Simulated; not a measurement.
All numbers below come from DFT PBE, scalar-relativistic, plane waves, PAW, and for the lanthanide a 4f-in-core norm-conserving potential. All cells share a 660 eV cutoff and Γ-centred k meshes spaced about 0.3 Å⁻¹ or finer (0.25 for metals, 2π included). No spin polarisation in the final relaxations.

All energies are static (0 K, no zero-point motion). All come from trial cells, and lower structures may exist.

Task: Order these relaxed structures of Pr2B by energy, lowest first, with the energy over the lowest of them.
1.

Space group P-3m1 (No. 164). a = 3.861 Å, b = 3.861 Å, c = 6.723 Å, α = 90.00°, β = 90.00°, γ = 120.00°
```tsv
atom	site	symmetry	x	y	z
Pr	2d	3m.	0.3333	0.6667	0.2225
B	1a	-3m.	0.0000	0.0000	0.0000
```

2.

Space group Cmcm (No. 63). a = 3.817 Å, b = 12.000 Å, c = 6.715 Å, α = 90.00°, β = 90.00°, γ = 90.00°
```tsv
atom	site	symmetry	x	y	z
Pr	4a	2/m..	0.0000	0.0000	0.5000
Pr	4c	m2m	0.5000	0.2301	0.2500
B	4c	m2m	0.0000	0.3936	0.2500
```

3.

Space group P-4m2 (No. 115). a = 4.586 Å, b = 4.586 Å, c = 3.772 Å, α = 90.00°, β = 90.00°, γ = 90.00°
```
atom  site  symmetry       x       y       z
  Pr    2g      2mm. 0.5000  0.0000  0.6603
   B    1a      -4m2  0.0000  0.0000  0.0000
```

4.

Space group Pnnm (No. 58). a = 6.604 Å, b = 6.713 Å, c = 3.757 Å, α = 90.00°, β = 90.00°, γ = 90.00°
```
atom  site  symmetry       x       y       z
  Pr    4g       ..m  0.2600  0.3227  0.0000
   B    2a     ..2/m  0.0000  0.0000  0.0000
```

Result: 1 (0 meV/atom), 2 (19 meV/atom), 4 (38 meV/atom), 3 (61 meV/atom). Forms: 1 anti-cadmium iodide type, P-3m1; 2 Cmcm; 4 anti-CaCl2 type, Pnnm; 3 P-4m2. Counting B atoms around Pr (those within 1.25 times the shortest such distance or 1.15 times the sum of covalent radii; a slash parts the counts of unlike sites): cell 1 has Pr 3; cell 2 has Pr 2/4; cell 4 has Pr 3; cell 3 has Pr 2. Even the lowest lies +0.17 eV/atom against the elements.

With atoms moved at random, P-3m1 (by 20 meV/atom) fell into a lower structure. Without a clear test, and held by symmetry: Cmcm, Pnnm and P-4m2.

Some structure types and database cells were kept out of the candidates from the start, so a known form may be missing.

The lanthanide is trivalent by construction, without f bands, f moments or other valences. The reference runs of the other elements, and any phases without the lanthanide, used 420 eV, which shifts energies against them by under 10 meV/atom. The lanthanide's reference is the lowest of its hcp, dhcp and fcc cells.

Run times: 8 of the runs behind this (PBE cell relaxation; inputs of 3 to 6 atoms) took 21 s to 5.8 min of wall time each (median 60 s), on one thread of Intel Xeon Platinum 8488C (Sapphire Rapids). Launch command: `dft run input.yaml --threads 1 --pin off --max-ram 2816MiB --backend cpu --events-out ev --progress --plain --runs-dir out`. The hosts were shared, and the program was a development build.
